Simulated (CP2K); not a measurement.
TiO in CP2K: the effect of functional

The system is TiO.

```xyz
2
Lattice="3.0094 0.0000 0.0000 0.0000 3.0094 0.0000 0.0000 0.0000 3.6804" Properties=species:S:1:pos:R:3 pbc="T T T"
Ti    0.0000    0.0000    0.0000
O     0.0000    0.0000    1.8402
```

The cell was built by a generator and needn't be a form met in nature.

Alike in all runs:

* Program: CP2K 2026.2
* Task: atomic charges
* Potentials or basis: POTENTIAL_UZH Ti GTH-PBE-q12, O GTH-PBE-q6; TZVP-MOLOPT-PBE-GTH basis
* Density cutoff: 11565 eV
* k mesh: 9 × 9 × 7
* Occupations: fermi-dirac, width 0.05 eV
* Spin: no spin polarisation

| functional | pressure (GPa) |
| --- | --- |
| LDA | -5.3 |
| PBEsol | ? |
| PW91 | 0.3 |
| vdW-DF2 | 5.6 |
| optB88-vdW | -0.1 |
| TASK | 4.4 |

**Question.** What does the run with functional PBEsol give?

**Answer.** Pressure -2.7 GPa.

Caveats: the potentials were made for another functional, which shifts forces and pressure; the basis of atomic orbitals isn't converged, which shifts pressures, moduli and gaps.

Runs at the PBE level aren't shown here.

Timing: 6 timed runs behind this (inputs of 2 atoms) took 25 to 64 s of wall time each (median 29 s), on one thread of AMD EPYC 9R45 (Zen 5). Launch command: `OMP_NUM_THREADS=1 cp2k.psmp -i tio_charges.inp -o tio_charges.out`. The hosts were shared with other jobs, which can slow a run.
